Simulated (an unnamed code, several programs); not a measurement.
Zn₂SeS, ordered on the wurtzite lattice (P3m1) with 4 atoms a cell, relaxed with r2SCAN in the unnamed code (plane waves, PAW): the symmetry is P3m1 (No. 156, trigonal); conventional cell a = 3.903 Å, c = 6.411 Å, 21.14 Å³ an atom. Around S lie 4 Zn at 2.33–2.37 Å; around Se lie 4 Zn at 2.42–2.46 Å; around Zn lie 1 S at 2.33 Å and 3 Se at 2.42 Å; around Zn lie 3 S at 2.37 Å and 1 Se at 2.46 Å. The cell was then scaled with its shape and fractional coordinates held, which makes it stiffer than a relaxed compression. (Calculated; spin-unpolarised; the phase may be known or hypothetical.)

```
V (Å³/atom)  E (meV/atom)
     19.876         18.85
     20.510          4.44
     21.144          0.00
     22.413         15.28
```

Problem. Pass a cubic E = c₀ + c₁u + c₂u² + c₃u³, with u = V − 20.986 Å³, through these points.

Solution. c₀ = 0.25, c₁ = -3.322, c₂ = 11.054, c₃ = -0.9438 (meV and Å³).

Problem. Where is the minimum, and what bulk modulus follows?

Solution. dE/du = 0 at u = +0.153, so V₀ = 21.14 Å³. B = V₀ d²E/dV² = 21.14 × (2c₂ + 6c₃u) = 21.14 × 21.240 = 449 meV/Å³, and 1 meV/Å³ is 0.16022 GPa: 72 GPa. A third-order Birch-Murnaghan fit to all five points gives 21.14 Å³ and 71 GPa.

Problem. Predict the energy and the pressure at the withheld volume, 21.778 Å³.

Solution. With u = +0.792: E ≈ 4.08 meV and P = −dE/dV ≈ -1.99 GPa. The run gives 4.04 meV and, from its stress, -1.98 GPa.

Time and hardware: 5 of the runs behind this (r2SCAN single point; inputs of 4 atoms) took 6.5 to 7.6 s of wall time each (median 6.7 s), on 2 threads of Arm Neoverse V2. Launch command: `dft run input.yaml --threads 2 --pin off --max-ram 2764MiB --backend cpu --events-out ev --progress --plain --runs-dir out`. The hosts were shared, so the times are rough. The unnamed code was a development build.
